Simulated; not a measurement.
Recipe of this trial structure of Cs2CaIrC6N6: cyanide-bridged rock-salt net of two metals, 2 guest cations a cell (Fm-3m, No. 225). Lengths were set from tabulated atomic sizes, so they are only a guess.

```cif
data_structure
_symmetry_space_group_name_H-M 'Fm-3m'
_symmetry_Int_Tables_number 225
_cell_length_a 10.5670
_cell_length_b 10.5670
_cell_length_c 10.5670
_cell_angle_alpha 90.000
_cell_angle_beta 90.000
_cell_angle_gamma 90.000
_cell_volume 1179.93
loop_
_atom_site_label
_atom_site_type_symbol
_atom_site_symmetry_multiplicity
_atom_site_Wyckoff_symbol
_atom_site_fract_x
_atom_site_fract_y
_atom_site_fract_z
_atom_site_occupancy
Cs1 Cs 8 c 0.25000 0.75000 0.75000 1
Ca1 Ca 4 a 0.00000 0.00000 0.00000 1
Ir1 Ir 4 b 0.50000 0.00000 0.00000 1
C1 C 24 e 0.19930 0.00000 0.00000 1
N1 N 24 e 0.31002 0.00000 0.00000 1
```

The calculation used DFT PBE, scalar-relativistic, plane waves, PAW. Cutoff 420 eV, Gaussian smearing, Γ-centred meshes. Cell and atoms relax first on a coarse mesh and then on a finer one. In between, the cell is made exact in the group found at 0.06 Å. In metals the finer mesh still leaves noise of several meV/atom or more. The steps can't lower the symmetry of their start. Collinear spin, starting moments Ir 1.0 μB; they died out on the coarse mesh, so the last step has no spin.

A guess keeps its type if space group and coordination stay and the shape of the cell changes little (axis ratios within about 15 %, angles within 6°); the volume may change.

Task: Does it keep its structure type, or change into something else?

Result: It keeps its type. The symmetry stays Fm-3m (No. 225). The volume per atom grows by 26.4 %, from 18.4 to 23.3 Å³. The shortest distance goes from 1.17 Å (C–N) to 1.18 Å (C–N). Counting neighbours within 15 % of an atom's shortest distance, the start has C 1, Ca 6, Cs 24, Ir 6, N 1 and the end C 1, Ca 6, Cs 24, Ir 6, N 1.

Energies over the elements count from the elements' standard structures at the same level (N₂ as a molecule), with no fitted energy shifts.

Task: At what energy does it end?

Result: +0.04 eV/atom. A positive value: parting into the elements would lower its energy.

The last run used a 6×6×6 mesh for its 16-atom cell and Gaussian smearing of 0.10 eV. These runs have no spin–orbit coupling, which can matter for Ir. The reference form of C is held partly by dispersion forces, which this level lacks. A structure relaxed within its symmetry needn't be a true minimum.

Wall time of the runs with 16 atoms in the input, where recorded: PBE single point, 84 s; PBE cell relaxation (2 runs), 4.4 to 6.9 min each. They ran on one thread of Intel Xeon at 2.5 GHz (Skylake/Cascade Lake). Launch command: `dft run input.yaml --threads 1 --pin off --max-ram 2560MiB --backend cpu --events-out ev --progress --plain --runs-dir out`. This isn't a like-for-like benchmark. The hosts were shared, and the program was a development build.
